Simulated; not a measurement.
An ordered 4-atom cell of Sn2TeS on the rocksalt lattice (P4/mmm) at its r2SCAN geometry, run in a plane-wave code at 2 levels of theory. (Calculated; spin-unpolarised; the phase may be known or hypothetical.)

The r2SCAN input:
```yaml
crystal:
  lattice:
    - [4.3218307431, 0.0, 0.0]
    - [0.0, 4.3218307431, 0.0]
    - [0.0, 0.0, 6.1499981207]
  atoms:
    - { symbol: S, position: [0.0, 0.0, 0.0] }
    - { symbol: Sn, position: [0.0, 0.0, 0.5] }
    - { symbol: Te, position: [0.5, 0.5, 0.5] }
    - { symbol: Sn, position: [0.5, 0.5, 0.0] }
kpoints:
  mp_grid: { grid: [6, 6, 4] }
  band_path:
    path:
      - [0.0, 0.0, 0.0]
      - [0.0, 0.5, 0.0]
      - [0.5, 0.5, 0.0]
      - [0.0, 0.0, 0.5]
      - [0.0, 0.5, 0.5]
      - [0.5, 0.5, 0.5]
      - [0.1, 0.5, 0.5]
      - [0.0, 0.45, 0.5]
    npoints: 1
hamiltonian:
  xc: r2scan
scf:
  occupations: { method: fermi_dirac, width: 0.02 }
  n_extra_bands: 5
output:
  forces: true
  stress: true
  eigenvalues: true
```

Main results, then, where recorded, the levels near the gap in eV from the Fermi energy (columns number the bands from 0), one row a point of the path (Γ, X, M, Z, R, A, R–A (0.20), Z–R (0.90)):
```
Crystal: 4 atoms, lattice volume = 114.871 Å³
Symmetry: 16 space group operations
Space group: P4/mmm (ITA 123)
```
```
Basis set: ecut = 500 eV, 2895 PW (Γ)
k-points: 30 of 144
SCF converged after 7 iterations
Free energy (F): -19978.856211 eV
Internal energy: -19978.855934 eV  (E = F + TS)
E sigma→0 (E₀):  -19978.856072 eV
Entropy (-TS):   -0.000277 eV (-0.069 meV/atom)
Fermi energy:    9.025275 eV
--- Stress (GPa, compression-positive) ---
       -0.005486       0.000000       0.000000
        0.000000      -0.005486       0.000000
        0.000000       0.000000      -0.010069
  P = ⅓ Tr σ = -0.0070 GPa (-0.070 kbar)
```
```tsv
band_22	band_23	band_24	band_25	band_26	band_27
-2.797	-2.797	-2.741	2.558	3.414	3.688
-2.431	-1.444	-0.815	0.695	0.973	1.116
-4.211	-4.211	-4.011	2.624	2.624	4.013
-3.480	-2.516	-2.098	1.601	2.114	3.078
-2.264	-0.587	-0.055	0.236	0.249	0.345
-4.933	-1.814	-0.871	0.956	1.092	3.480
-2.650	-1.005	-0.530	-0.256	0.475	1.148
-2.330	-0.520	-0.164	-0.163	0.450	0.532
```

r2SCAN gives no gap: the lowest nominally empty band dips 0.20 eV below the top of the last filled one (its bottom at R–A (0.20 of the way from R), the top at R), so the cell is a metal or semimetal at this level.

HSE06. Against the first input these blocks differ (the band path and keys that only write files left aside):
```yaml
kpoints:
  mp_grid: { grid: [4, 4, 4] }
hamiltonian:
  xc: hse06
```

```
Basis set: ecut = 420 eV, 2245 PW (Γ)
k-points: 18 of 64
Exchange kernel: α = 0.2500, screened, ω = 0.2079 Å⁻¹, Wigner–Seitz truncation, v(0) = 1042.5348 eV·Å³, q-mesh 4×4×4
hybrid outer 1: dexx = +1.096e-2 eV, tail = 1.52e-4 eV
hybrid outer 2: dexx = +1.556e-6 eV, tail = 4.67e-8 eV, Δε = 3.12e-3 eV
hybrid SCF converged: 2 outer / 12 inner (+4 warm-up)
Free energy (F): -19944.441114 eV
Internal energy: -19944.441106 eV  (E = F + TS)
E sigma→0 (E₀):  -19944.441110 eV
Entropy (-TS):   -0.000008 eV (-0.002 meV/atom)
Fermi energy:    8.991336 eV
--- Stress (GPa, compression-positive) ---
       -0.380745       0.000000       0.000000
        0.000000      -0.380745       0.000000
        0.000000       0.000000      -0.622285
  P = ⅓ Tr σ = -0.4613 GPa (-4.613 kbar)
```
```tsv
band_22	band_23	band_24	band_25	band_26	band_27
-3.036	-3.036	-2.973	2.542	3.758	4.063
-2.654	-1.609	-0.907	0.829	1.010	1.222
-4.570	-4.570	-4.387	2.638	2.638	4.369
-3.790	-2.746	-2.286	1.787	2.283	3.055
-2.491	-0.577	-0.158	0.158	0.301	0.452
-5.377	-2.012	-1.001	1.115	1.293	3.730
-2.896	-1.109	-0.622	-0.228	0.633	1.181
-2.556	-0.516	-0.248	-0.213	0.559	0.642
```

With HSE06 the bands overlap by 0.07 eV (counted from 1, band 25 peaks at R and band 26 bottoms out at R–A (0.20 of the way from R)): no gap. (Only one starting filling was tried, which a hybrid may keep.) With the atoms held, the mean pressure is -0.5 GPa (compression positive). The stress of a hybrid is loosely converged here.

The hybrids run on coarser meshes, which limits their stresses and small splittings of levels.

Totals of different functionals can't be compared.

No spin-orbit coupling is included; it can move band edges with weight on the heavy atoms by tenths of an eV.

The meshes of the hybrids are coarse, so their gaps aren't converged to the digits shown.

Cost: 5 timed runs behind this (inputs of 4 atoms) took 5.5 s to 1.9 min of wall time each (median 18 s), on 2 threads (processor not recorded). For example: r2SCAN single point, 7.8 s; r2SCAN relaxation, 20 s; HSE06 single point, 1.9 min. The times give a sense of scale, and aren't a controlled comparison. The program was a development build.
